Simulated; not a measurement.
An input:

```yaml
crystal:
  lattice:
    - [0.0, 3.4847321325, 3.4847321325]
    - [3.4847321325, 0.0, 3.4847321325]
    - [3.4847321325, 3.4847321325, 0.0]
  atoms:
    - { symbol: Cs, position: [0.0, 0.0, 0.0] }
hamiltonian:
  xc: lda
  pseudopotentials:
    kind: paw
    paw:
      Cs: "pseudopotentials/Cs.paw"
basis:
  ecutwfc: 420
  fft_grid_basis: typed
kpoints:
  mp_grid: { grid: [9, 9, 9], shift: [0, 0, 0] }
magnetization:
  spin_polarized: false
scf:
  occupations: { method: fermi_dirac, width: 0.1 }
  lower_state_search: "off"
output:
  stress: true
  write_density: true
  write_potential: true
  elf: true
  volumetric_format: npy
```

Terminal output

```
Warning: the record states the generating functional pbe (its physics header spells it `PBE`), which answers neither for hamiltonian.xc's functional nor for the lda family's — results may be inconsistent (PPs are generated against a specific XC)
Engine: dft, aarch64-unknown-linux-gnu
Pseudopotentials: kind: paw
Pseudopotential: Cs, paw, valence charge 9, recommended cutoff 420 eV (normal) 
Functional definition: SPW92
  exchange = slater_x
  correlation = pw_c
Crystal: 1 atoms, lattice volume = 84.633 Å³
Basis set: ecut = 420 eV, 1639 PW (Γ)
Bands: 9, of which v1, the nominal top of the filled ones, is band 5 counted from 1 (4 counted from 0)
Symmetry: 48 space group operations
Space group: Fm-3m (ITA 225), of the structure as read, at distance tolerance 4.4e-5 Å
k-points: 35 of 729
Non-local potential: Cs, projectors of the file, l = 0: 3, l = 1: 2, l = 2: 2, l = 3: 2
PAW form: soft (Blöchl's): semilocal exchange-correlation on the pseudo side does not see the compensation charge
PAW frozen core: Cs, regenerated for the run's functional, and the local potential with it (the file was generated under x = pbe(κ = 0.804, μ = 0.2195149727645171), c = pbe(β = 0.06672455060314922))
PAW one-centre angular grid: Cs, 194 points (default); XC on 64 Gauss nodes
Initial density: superposition of atomic densities (neutral atoms: chi_scale 0, normalization atom), corrected by the library's trained network
Initial wavefunctions: pseudopotential atomic-orbital guess
Functional: x = slater, c = lda
SCF iter   1: F=—  HF=-5504.877645 eV  |F-HF|=—  |Δ(HF+E_count)|=         —  Δρ=2.56e-3  dr2=3.89e-3  ethr=1.77e-3  ⟨swp⟩=5.9  Hψ=2587  notcnv=0
SCF iter   2: F=—  HF=-5504.876242 eV  |F-HF|=—  |Δ(HF+E_count)|=   1.40e-3  Δρ=1.32e-3  dr2=1.01e-3  ethr=4.32e-5  ⟨swp⟩=2.9  Hψ=747  notcnv=0
SCF iter   3: F=—  HF=-5504.875969 eV  |F-HF|=—  |Δ(HF+E_count)|=   2.72e-4  Δρ=1.80e-4  dr2=4.05e-5  ethr=1.13e-5  ⟨swp⟩=2.1  Hψ=455  notcnv=0
SCF iter   4: F=—  HF=-5504.875984 eV  |F-HF|=—  |Δ(HF+E_count)|=   1.48e-5  Δρ=5.39e-5  dr2=6.58e-6  ethr=4.50e-7  ⟨swp⟩=1.5  Hψ=334  notcnv=0
SCF iter   5: F=—  HF=-5504.875986 eV  |F-HF|=—  |Δ(HF+E_count)|=   2.09e-6  Δρ=1.96e-5  dr2=8.35e-7  ethr=7.31e-8  ⟨swp⟩=1.5  Hψ=334  notcnv=0
SCF iter   6: F=-5504.875986 eV  HF=-5504.875986 eV  |F-HF|=1.51e-8  |Δ(HF+E_count)|=   1.73e-7  Δρ=4.50e-6  dr2=1.35e-8  ethr=1.11e-9  ⟨swp⟩=6.3  Hψ=1797  notcnv=0
SCF 1 converged in 6 iterations: F = -5504.875986 eV  dr2 = 1.35e-8
SCF converged after 6 iterations
Free energy (F): -5504.875986 eV
Harris-Foulkes:  -5504.875986 eV  (|F-HF|=1.51e-8)
Internal energy: -5504.835827 eV  (E = F + TS)
E sigma→0 (E₀):  -5504.855906 eV
Entropy (-TS):   -0.040159 eV (-40.159 meV/atom)
Fermi energy:    3.482110 eV
--- Per-component energies (eV) ---
  E_band       = -79.586209
  E_kinetic    = 141.631577
  E_local      = -336.865152  (includes V_loc(G=0)·N_el)
  E_nonlocal   = 32.845287
  E_hartree    = 115.667257
  E_xc         = -171.693629
  E_vxc        = -125.158082  (∫ρ·V_xc dr)
  E_paw        = -4903.043047  (= ΣΔE_a)
  E_vpaw       = -23.373303  (= ΣTr[D̂ρ^β])
  E_aug_tail   = -0.000001  (compensation charges beyond the density's cutoff)
  E_ewald      = -383.648675
  E_core_change = 0.270556  (= ΣΔE_core)
  E_smearing   = -0.040159  (= −TS)
  E_closure    = -0.000000  (closes the sum)
  Σ components = -5504.875986   (vs F -5504.875986, Δ=0.00e0)
--- Stress (GPa, compression-positive) ---
        0.370928      -0.000000      -0.000000
       -0.000000       0.370928      -0.000000
        0.000000      -0.000000       0.370928
  P = ⅓ Tr σ = 0.3709 GPa (3.709 kbar)
--- Band table (eV; the first three rows and the last of 35) ---
  k-point 0: bands = ["-20.2622", "-6.8419", "-6.8419", "-6.8419", "1.4952", "6.0562", "6.0562", "6.0562", "7.4985"]
  k-point 1: bands = ["-20.2592", "-6.8895", "-6.8477", "-6.8477", "1.6758", "5.7715", "6.1348", "6.1348", "7.3410"]
  k-point 2: bands = ["-20.2517", "-7.0058", "-6.8622", "-6.8622", "2.1625", "5.2805", "6.1989", "6.1989", "7.2860"]
  k-point 34: bands = ["-20.2290", "-7.1116", "-7.0636", "-6.9713", "4.1194", "4.7640", "4.8297", "6.1877", "8.3837"]
```

Cost: the run behind this took 1.9 s (wall time) on 2 threads (processor not recorded). The program was a development build.
